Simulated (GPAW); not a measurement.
# AgAu (P4/mmm) in GPAW: reference runs

Aim: a first look at AgAu with PBE, on the cell as given.

All numbers are computed with GPAW 26.7.0; they aren't measurements. Logs are shortened: lines on timing, memory, paths and dates and some standing lists are left out, and cuts for length are marked. The log counts tension as positive stress, the text compression.

## Step 1: The structure

It takes space group P4/mmm (No. 123, tetragonal). Conventional cell: a = 2.918 Å, b = 2.918 Å, c = 4.190 Å, α = 90.00°, β = 90.00°, γ = 90.00°. Around Ag (site symmetry 4/mmm) lie 4 Ag at 2.92 Å and 8 Au at 2.94 Å. Around Au (site symmetry 4/mmm) lie 4 Au at 2.92 Å and 8 Ag at 2.94 Å.

The cell was built by a generator and needn't be a form met in nature.

## Step 2: Single point, PBE

The input, run.py:

```python
from ase import Atoms
from ase.dft.bandgap import bandgap
from ase.io import write
from ase.units import GPa
from gpaw import GPAW, PW

atoms = Atoms(['Ag', 'Au'],
              cell=[[2.918, 0.0, 0.0],
                    [0.0, 2.918, 0.0],
                    [0.0, 0.0, 4.18952]],
              scaled_positions=[[0.0, 0.0, 0.0],
                                [0.5, 0.5, 0.5]],
              pbc=True)

calc = GPAW(mode=PW(600),
            xc='PBE',
            kpts={'size': (9, 9, 6), 'gamma': True},
            occupations={'name': 'fermi-dirac', 'width': 0.05},
            nbands=27,
            convergence={'density': 1e-05, 'energy': 1e-05},
            maxiter=150,
            txt='gpaw.txt')
atoms.calc = calc
energy = atoms.get_potential_energy()
forces = atoms.get_forces()
stress = atoms.get_stress()
calc.write('gs.gpw')
write('result.traj', atoms)
print(f'Energy: {energy:.6f} eV')
print('Forces (eV/A):')
print(forces.round(4))
print('Stress (GPa):', (stress / GPa).round(3))
print('Fermi level:', round(calc.get_fermi_level(), 4), 'eV')
print(f'Gap: {bandgap(calc)[0]:.4f} eV, direct: {bandgap(calc, direct=True)[0]:.4f} eV')
```

Potentials or basis: GPAW PAW data sets (gpaw-data 1.2.1), pw.

On the command line:

```
> OMP_NUM_THREADS=1 python run.py
```

gpaw.txt:

```text
__  _  _
 | _ |_)|_||  |
 |__||  | ||/\| - 26.7.0

Input parameters:
  mode=PW(ecut=600.0),
  convergence={'density': 1e-05, 'energy': 1e-05},
  kpts=MonkhorstPack(size=(9, 9, 6), gamma=True),
  maxiter=150,
  nbands=27,
  occupations=Occupations(name='fermi-dirac', width=0.05),
  xc=XC(name='PBE')

Diagonalizing LCAO Hamiltonian
Converting LCAO to pw mode
   .------.
  /|      |
 * |      |
 | |  Au  |
 | |      |
 | .------.
 |/      /
 Ag-----*

Atoms  # Å, Bohr magnetons
|   | symbol |        x |        y |        z |    initial magnetic moments |
|---|--------|----------|----------|----------|-----------------------------|
| 0 |     Ag | 0.000000 | 0.000000 | 0.000000 | ( 0.0000,  0.0000,  0.0000) |
| 1 |     Au | 1.459000 | 1.459000 | 2.094760 | ( 0.0000,  0.0000,  0.0000) |

Unit cell  # Å
| periodic |        x |        y |        z |  lengths |    angles |
|----------|----------|----------|----------|----------|-----------|
|      yes | 2.918000 | 0.000000 | 0.000000 | 2.918000 | 90.000000 |
|      yes | 0.000000 | 2.918000 | 0.000000 | 2.918000 | 90.000000 |
|      yes | 0.000000 | 0.000000 | 4.189520 | 4.189520 | 90.000000 |

Number of symmetries: 16
Symmetry operations  # r_c * U_cc + t_c -> r_c
|    | kind |            matrix            |
|----|------|------------------------------|
|  0 |  E   |  1, 0, 0,  0, 1, 0,  0, 0, 1 |
|  1 |  σ   |  1, 0, 0,  0, 1, 0,  0, 0,-1 |
|  2 |  σ   |  1, 0, 0,  0,-1, 0,  0, 0, 1 |
|  3 |  C2  |  1, 0, 0,  0,-1, 0,  0, 0,-1 |
|  4 |  σ   |  0, 1, 0,  1, 0, 0,  0, 0, 1 |
|  5 |  C2  |  0, 1, 0,  1, 0, 0,  0, 0,-1 |
|  6 |  C4  |  0, 1, 0, -1, 0, 0,  0, 0, 1 |
|  7 |  S4  |  0, 1, 0, -1, 0, 0,  0, 0,-1 |
|  8 |  C4  |  0,-1, 0,  1, 0, 0,  0, 0, 1 |
|  9 |  S4  |  0,-1, 0,  1, 0, 0,  0, 0,-1 |
| 10 |  σ   |  0,-1, 0, -1, 0, 0,  0, 0, 1 |
| 11 |  C2  |  0,-1, 0, -1, 0, 0,  0, 0,-1 |
| 12 |  σ   | -1, 0, 0,  0, 1, 0,  0, 0, 1 |
| 13 |  C2  | -1, 0, 0,  0, 1, 0,  0, 0,-1 |
| 14 |  C2  | -1, 0, 0,  0,-1, 0,  0, 0, 1 |
| 15 |  i   | -1, 0, 0,  0,-1, 0,  0, 0,-1 |

BZ-sampling:
  Number of BZ points: 486
  Number of IBZ points: 60

  Monkhorst-Pack size: [9, 9, 6]
  Monkhorst-Pack shift: [0.0, 0.0, 0.08333333333333333]

K-points  # in reciprocal-cell coordinates
|     |                                coordinates |     weight |
|-----|--------------------------------------------|------------|
|   0 | (  0.00000000,   0.00000000,   0.00000000) | 0.00205761 |
|   1 | (  0.00000000,   0.00000000,   0.16666667) | 0.00411523 |
|   2 | (  0.00000000,   0.00000000,   0.33333333) | 0.00411523 |
|   3 | (  0.00000000,   0.00000000,   0.50000000) | 0.00205761 |
|   4 | (  0.11111111,   0.00000000,   0.00000000) | 0.00823045 |
|   5 | (  0.11111111,   0.00000000,   0.16666667) | 0.01646091 |
|   6 | (  0.11111111,   0.00000000,   0.33333333) | 0.01646091 |
|   7 | (  0.11111111,   0.00000000,   0.50000000) | 0.00823045 |
|   8 | (  0.11111111,   0.11111111,   0.00000000) | 0.00823045 |
|   9 | (  0.11111111,   0.11111111,   0.16666667) | 0.01646091 |
| ... |                                            |            |
|  59 | (  0.44444444,   0.44444444,   0.50000000) | 0.00823045 |

Plane wave coefficients: 1205
Cutoff: 600.0 eV

Spin-components: 1 (collinear spins)
Bands:           27
Projectors:      12
Spin-degeneracy: 2
Datatype:        complex128

Parallelization:
  kpt:    1
  domain: 1
  band:   1

Density:
  Valence electrons: 28.0
  Components: 1
  Grid points: [18 18 24]
  Charge: 0.0  # |e|

Potential:
  Grid points: [18 18 24]

species:
  Ag:
    name:    Silver
    Z:       47.0
    valence: 17
    core:    30
    charge:  0.0  # [|e|]
    compensation charges:
      type: gauss
      rc: 0.40  # [Å]
      lmax: 2
    cutoffs:
      filter: 2.35  # [Å]
      core: 2.19  # [Å]
    projectors
    | kind |    occ | energy [eV] | rcut [Å] |
    |------|--------|-------------|----------|
    |   5s |  1.000 |      -4.401 |    1.286 |
    |   4p |  6.000 |     -58.577 |    1.328 |
    |   5p |  0.000 |      -0.738 |    1.328 |
    |   4d | 10.000 |      -7.446 |    1.180 |
    |    s |        |      22.811 |    1.286 |
    |    d |        |      19.766 |    1.180 |

    Using partial waves for Ag as LCAO basis

  Au:
    name:    Gold
    Z:       79.0
    valence: 11
    core:    68
    charge:  0.0  # [|e|]
    compensation charges:
      type: gauss
      rc: 0.42  # [Å]
      lmax: 2
    cutoffs:
      filter: 2.33  # [Å]
      core: 2.81  # [Å]
    projectors
    | kind |    occ | energy [eV] | rcut [Å] |
    |------|--------|-------------|----------|
    |   6s |  1.000 |      -5.728 |    1.323 |
    |   6p |  0.000 |      -0.775 |    1.323 |
    |   5d | 10.000 |      -6.891 |    1.323 |
    |    s |        |      21.484 |    1.323 |
    |    p |        |      26.436 |    1.323 |
    |    d |        |      20.321 |    1.323 |

    Using partial waves for Au as LCAO basis

Reference energy: -661196.097463  # eV

eigensolver:
  PPCG
  Converge bands: occupied
  niter=2

density mixing:
  MSR1-Mixer
  Pratt-step length: 0.05
  Maximum mixing coefficient: 0.75
  Old densities: 10
  SVD Regularization: 0.005
  Good broyden scale: 1.0
  Trust region scale: 1.0
  Backstep threshold: 4.0
  History deletion threshold: 6.0
  Fourier metric: weight=20.0, sigma=0.015

occupation numbers:
  Fermi-Dirac:
    width: 0.0500  # eV

poisson solver:
  ecut: 4800.0  # eV

xc functional:
  name: PBE with 2 nearest neighbor stencil

convergence criteria:
- Maximum integral of absolute [dens]ity change: 1e-05 electrons / valence electron
- Maximum [total energy] change in last 3 cyles: 1e-05 eV / valence electron
- Maximum integral of absolute [eigenst]ate change: 4e-08 eV^2 / valence electron
maximum number of iterations: 150

SCF iterations
|iter     | |      energy | eigst |  dens |
|---------|-|-------------|-------|-------|
|iter:   1| |   -6.697786 | -0.46 |       |
|iter:   2| |   -6.575592 | -2.95 | -1.22 |
|iter:   3| |   -6.172458 | -2.35 | -1.27 |
|iter:   4| |   -6.167181 | -4.10 | -2.05 |
|iter:   5| |   -6.166080 | -4.62 | -2.39 |
|iter:   6| |   -6.165504 | -4.95 | -2.60 |
|iter:   7| |   -6.165503 | -6.14 | -3.46 |
|iter:   8| |   -6.165503c| -7.55c| -4.21 |
|iter:   9| |   -6.165503c| -7.65c| -4.73 |
|iter:  10| |   -6.165503c| -8.36c| -5.46c|

Converged in 10 steps
Energy contributions relative to reference atoms: (reference = -661196.097463)

Energy contributions:
  Kinetic:         -11.591342
  Coulomb:           8.356024
  Zero:              0.291450
  External:          0.000000
  Xc:               -3.219342
  Entropy:          -0.004585
  Spinorbit:         0.000000
  ----------------------------
  Free energy:      -6.167795
  Extrapolated:     -6.165503

dipole moment: (-9.076842, -9.076842, -13.032080)  # |e|*Ang

Fermi level: 8.444
Eigenvalues  # (at kpt = [0.000, 0.000, 0.000])
| band index |      eig [eV] | occ [0-2] |
|------------|---------------|-----------|
|          0 |       -46.846 |     2.000 |
|        ... |               |           |
|          6 |         3.814 |     2.000 |
|          7 |         3.925 |     2.000 |
|          8 |         3.925 |     2.000 |
|          9 |         4.986 |     2.000 |
|         10 |         4.990 |     2.000 |
|         11 |         6.102 |     2.000 |
[... 8 lines left out ...]
|         20 |        26.232 |     0.000 |
|         21 |        27.665 |     0.000 |
|        ... |               |           |
|         26 |        34.096 |     0.000 |

No gap
No difference between direct/indirect transitions

Forces  # eV/Ang
|        x |        y |       z |
|----------|----------|---------|
| -0.00000 |  0.00000 | 0.00000 |  # Ag   0
| -0.00000 | -0.00000 | 0.00000 |  # Au   1

Stress tensor  # eV/Ang^3
|         x |         y |         z |
|-----------|-----------|-----------|
| -0.003653 |  0.000000 |  0.000000 |
|  0.000000 | -0.003653 |  0.000000 |
|  0.000000 |  0.000000 | -0.007350 |

# Writing to gs.gpw (mode='')
```

stdout:

```text
Energy: -6.165503 eV
Forces (eV/A):
[[-0.  0.  0.]
 [-0. -0.  0.]]
Stress (GPa): [-0.585 -0.585 -1.178  0.     0.     0.   ]
Fermi level: 8.4442 eV
Gap: 0.0000 eV, direct: 0.0000 eV
```

Wall time 30 s (1 thread of Arm Neoverse V2, shared host); peak memory 0.18 GiB.

Results:

```yaml
Free_energy: -6.1678 eV
Pressure: 0.8 GPa
Band_gap_on_the_k_mesh: none (metal or under the smearing width)
```

Caveat: with these Cu and Au data sets, volumes or pressures lay over 1.5 % or 2 GPa off other programs in two to four cells of ten. Spin-orbit coupling is left out, which matters for the levels of Au.
